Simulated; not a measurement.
All numbers below come from DFT PBE, scalar-relativistic, plane waves, PAW. Cutoff 420 eV, Γ-centred meshes of about 0.25 Å⁻¹ or finer for metals and 0.3 Å⁻¹ for insulators (2π included), Gaussian smearing. No spin polarisation.

Temperature and zero-point effects are left out.

Compare these two cells of Cd3In3O2, each relaxed at this level.

A.

```yaml
crystal:
  lattice:
    - [3.37592, 0.00000, 0.00000]
    - [-1.68796, 2.92364, 0.00000]
    - [0.00000, 0.00000, 16.41191]
  atoms:
    - { symbol: Cd, position: [0.00000, 0.00000, 0.00000] }
    - { symbol: Cd, position: [0.33333, 0.66667, 0.16961] }
    - { symbol: Cd, position: [0.66667, 0.33333, 0.83039] }
    - { symbol: In, position: [0.33333, 0.66667, 0.67269] }
    - { symbol: In, position: [0.00000, 0.00000, 0.50000] }
    - { symbol: In, position: [0.66667, 0.33333, 0.32731] }
    - { symbol: O, position: [0.33333, 0.66667, 0.91564] }
    - { symbol: O, position: [0.66667, 0.33333, 0.08436] }
```

B.

```yaml
crystal:
  lattice:
    - [4.03076, 0.00000, 0.00000]
    - [0.00000, 4.03076, 0.00000]
    - [0.00000, 0.00000, 11.00356]
  atoms:
    - { symbol: Cd, position: [0.50000, 0.00000, 0.26764] }
    - { symbol: Cd, position: [0.50000, 0.50000, 0.50000] }
    - { symbol: Cd, position: [0.00000, 0.50000, 0.73237] }
    - { symbol: In, position: [0.50000, 0.00000, 0.90717] }
    - { symbol: In, position: [0.00000, 0.50000, 0.09283] }
    - { symbol: In, position: [0.00000, 0.00000, 0.50000] }
    - { symbol: O, position: [0.00000, 0.00000, 0.00000] }
    - { symbol: O, position: [0.50000, 0.50000, 0.00000] }
```

Question: Which is lower in energy, and by how much?

Answer: A is lower, by 59 meV/atom. A has space group P-3m1 (No. 164), 20.2 Å³/atom and no gap on its mesh; B has space group P-4m2 (No. 115), 22.3 Å³/atom and no gap. Counting Cd or In atoms around O (for each partner element, those within 1.25 times its shortest distance or 1.15 times the sum of covalent radii, where it is the nearest in units of that sum or under 1.3), A has O 6 and B has O 4. The denser one is the lower, and pressure would at first widen the difference. In A, Cd on a site of symmetry -3m is surrounded by 6 O at 2.39 Å and 12 Cd at 3.38–3.40 Å; around In on a site of symmetry 3m lie 3 Cd at 3.24 Å, 9 In at 3.38–3.44 Å and 1 O at 3.99 Å; around O lie 6 Cd at 2.39–2.40 Å, 9 O at 3.38–3.39 Å and 1 In at 3.99 Å; 2 more sites not described. In B, Cd on a site of symmetry 2mm has 2 Cd at 3.26 Å, 6 In at 3.26–3.44 Å and 4 O at 3.57 Å; In on a site of symmetry 2mm has 4 O at 2.26 Å, 4 Cd at 3.44 Å, 4 In at 3.51 Å, 1 Cd at 3.97 Å and 4 In at 4.03 Å; around O on its first site lie 4 In at 2.26 Å, 4 O at 2.85 Å and 4 Cd at 3.57 Å; 3 more sites not described. Both come from trial cells of a structure search, whose lowest cell (P-3m1, 20.7 Å³/atom) lies 121 meV/atom below the lower of the two.

In P-3m1, P-4m2 an odd number of electrons in the primitive cell allows no gap without spin; a larger cell or a magnetic state could open one. Trial moments fell under 0.15 μB along the way in P-3m1 and P-4m2; another start might hold them. Cells relaxed within their symmetry can be saddle points. Some structure types and database cells were kept out of the candidates from the start, so a known form may be missing.

Wall time of the runs with 8 atoms in the input, where recorded: PBE single point (4 runs), 8.8 to 21 s each; PBE cell relaxation (3 runs), 46 s to 3.7 min each. They ran on one thread of Intel Xeon 6975P-C (Granite Rapids). Launch command: `dft run input.yaml --threads 1 --pin off --max-ram 2560MiB --backend cpu --events-out ev --progress --plain --runs-dir out`. Each time covers all that its run computed. The hosts were shared, and the program was a development build.
